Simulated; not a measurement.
**Ti started on a Cu site next to Cu started on a Ga site in chalcopyrite CuGaSe2, 64 atoms, charge 0**

All numbers come from an electronic-structure code (PAW, plane waves, no spin–orbit coupling) at the single k point (¼, ¼, ¼) without its symmetry partners. The atoms were relaxed with PBEsol in a fixed cell; other functionals are single points on those atoms unless said otherwise. The valence top and gap of the host come from the perfect supercell at Γ, which can miss a band edge that doesn't fold there, PBEsol gap 0.10 eV, r²SCAN gap 0.57 eV.

Relaxed structure:

```xyz
64
Lattice="11.1397 -0.0001 0.0000 -0.0001 11.1397 0.0000 0.0000 0.0000 11.0709" Properties=species:S:1:pos:R:3 pbc="T T T"
Cu   11.1258   11.1249   11.0357
Cu   11.1334    5.5894   11.0570
Cu    5.5500    0.0111    0.0264
Cu    5.5688    5.5630    0.0248
Cu    0.0061    2.7723    2.7750
Cu    0.0007    8.3453    2.7784
Cu    5.6146    8.3628    2.7730
Cu    5.6016   11.1372    5.5154
Cu    2.8080   11.0934    8.2797
Cu    2.7982    5.5788    8.3112
Cu    8.3230    0.0344    8.2816
Cu    8.3386    5.5632    8.3026
Cu    2.7820    2.8130    5.5141
Cu    2.8065    8.3964    5.5771
Cu    8.3486    2.7400    5.5598
Cu    8.3274    8.3900    5.5177
Ti    5.5304    2.6974    2.8009
Ga    0.0002    0.0073    5.5418
Ga    0.0001    5.5761    5.5718
Ga    5.5084    5.6305    5.6150
Ga    2.7343   11.1297    2.7296
Ga    2.7489    5.6347    2.8273
Ga    8.3978   10.9914    2.8525
Ga    8.4079    5.6247    2.7261
Ga    2.7463    2.7184   10.9892
Ga    2.7868    8.3636   11.0587
Ga    8.4027    2.8430   11.0008
Ga    8.3495    8.3659   11.0430
Ga   11.1373    2.7791    8.2745
Ga   11.1363    8.3658    8.2846
Ga    5.6494    2.7305    8.2490
Ga    5.5005    8.4185    8.2707
Se    1.3034    1.3813    1.3399
Se    1.3354    6.9641    1.3723
Se    7.0267    1.3418    1.3636
Se    6.9205    6.9575    1.3622
Se    1.4598    1.3902    6.9121
Se    1.4454    6.9684    6.9192
Se    6.9675    1.3486    6.8629
Se    7.0004    6.9873    6.9377
Se    4.1479    4.1857    1.3673
Se    4.2131    9.7289    1.3994
Se    9.8135    4.1734    1.3802
Se    9.8166    9.7153    1.3566
Se    4.1161    1.3349    4.2092
Se    4.1825    7.0488    4.1614
Se    9.7458    1.4205    4.1408
Se    9.7474    7.0088    4.1833
Se    1.3624    4.1400    4.1461
Se    1.3797    9.6939    4.1528
Se    6.9840    4.1849    4.1757
Se    6.9153    9.7165    4.1724
Se    4.1824    1.3267    9.6453
Se    4.1806    6.9051    9.7012
Se    9.7410    1.3353    9.6562
Se    9.7331    6.9164    9.6583
Se    4.1273    4.1536    6.9350
Se    4.1726    9.7985    6.8619
Se    9.6796    4.1653    6.9036
Se    9.6829    9.7511    6.9112
Se    1.3763    4.2235    9.6696
Se    1.3872    9.7848    9.6716
Se    6.9304    4.2268    9.6843
Se    6.9484    9.8064    9.6865
```

Chemical potentials μ are those of reference phases of the elements at zero temperature by the same functional (the usual solids, diamond for C, grey Sn, and the molecules H2, N2, O2, F2, Cl2, Br2 and S8).

```tsv
functional	E(defect) − E(host) − Σ nμ + q·E_VBM (eV)	monopole (eV)	alignment (eV)	formation energy at E_F = VBM (eV)	moment (μB)	wall time, shared host
PBEsol	0.51	0.00	0.00	0.51	1.0	37 s on NVIDIA H100 (relaxation)
r²SCAN	0.21	0.00	0.00	0.21	1.0	41 s on NVIDIA H100
```

r²SCAN one-electron levels near the gap (the ten most localised at most), from the host's valence top:

| level (eV) | spin | filling | atoms sharing it | element of the atom with most weight |
| --- | --- | --- | --- | --- |
| -0.30 | up | 1.00 | 17.7 | Cu |
| -0.29 | down | 1.00 | 13.9 | Cu |
| -0.25 | up | 1.00 | 15.7 | Ti |
| -0.16 | up | 1.00 | 32.8 | spread |
| -0.16 | down | 1.00 | 33.0 | spread |
| -0.04 | down | 1.00 | 18.5 | Cu |
| -0.03 | up | 1.00 | 18.6 | Cu |
| 0.41 | up | 0.00 | 2.4 | Ti |

All elements are taken at their own reference at once; growth conditions shift these energies, within the limits that competing phases set.

One k point and a cell of this size can leave errors of several tenths of an eV in such numbers.
